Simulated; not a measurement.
## Sr started in the widest void in rocksalt SrO, 65 atoms, charge +2

All numbers come from an electronic-structure code (PAW, plane waves, no spin–orbit coupling) at the single k point (¼, ¼, ¼) without its symmetry partners. The atoms were relaxed with PBEsol in a fixed cell; other functionals are single points on those atoms unless said otherwise. The valence top and gap of the host come from its small cell on a dense mesh, with the band extrema sought between the mesh points, lined up by the mean potential, PBEsol gap 3.20 eV, HSE06 gap 4.79 eV. The charge correction uses an assumed dielectric constant of 14.5.

Cell: a = 10.245 Å, b = 10.245 Å, c = 10.245 Å, α = 90.00°, β = 90.00°, γ = 90.00°.

Nearest atoms after relaxation, from the placed atom (for vacancies from the middle of the vacant sites): O at 2.26 Å, O at 2.26 Å, O at 2.26 Å, O at 2.26 Å, Sr at 2.74 Å, Sr at 2.74 Å, Sr at 2.74 Å, Sr at 2.74 Å.

Chemical potentials μ are those of reference phases of the elements at zero temperature by the same functional (the usual solids, diamond for C, grey Sn, and the molecules H2, N2, O2, F2, Cl2, Br2 and S8).

```csv
functional,E(defect) − E(host) − Σ nμ + q·E_VBM (eV),monopole (eV),alignment (eV),formation energy at E_F = VBM (eV),moment (μB),"wall time, shared host"
PBEsol,-1.25,0.55,0.49,-0.21,0 (no spin),4.1 s on NVIDIA GB200 (relaxation)
HSE06,-2.53,0.55,0.52,-1.46,0 (no spin),14 s on NVIDIA GB200
```

Problem. How does the monopole term follow by hand for this cubic cell?

Solution. q²·α·e²/(4πε₀)/(2εL) with the Madelung constant α = 2.837 and e²/4πε₀ = 14.40 eV·Å: 4 × 2.837 × 14.40 / (2 × 14.5 × 10.245) = 0.55 eV.

HSE06 one-electron levels near the gap (the ten most localised at most), from the host's valence top, not corrected for the charge's images:

```
level (eV)  spin  filling  atoms sharing it  element of the atom with most weight
     -0.27  both     2.00              12.6                                     O
     -0.27  both     2.00              23.9                                spread
     -0.23  both     2.00              14.3                                     O
     -0.23  both     2.00              14.3                                     O
     -0.23  both     2.00              17.1                                     O
     -0.14  both     2.00              17.5                                     O
     -0.14  both     2.00              17.5                                     O
     -0.13  both     2.00              17.2                                     O
     -0.12  both     2.00              20.4                                spread
     -0.12  both     2.00              20.4                                spread
```

All elements are taken at their own reference at once; growth conditions shift these energies, within the limits that competing phases set.

One k point and a cell of this size can leave errors of several tenths of an eV in such numbers.
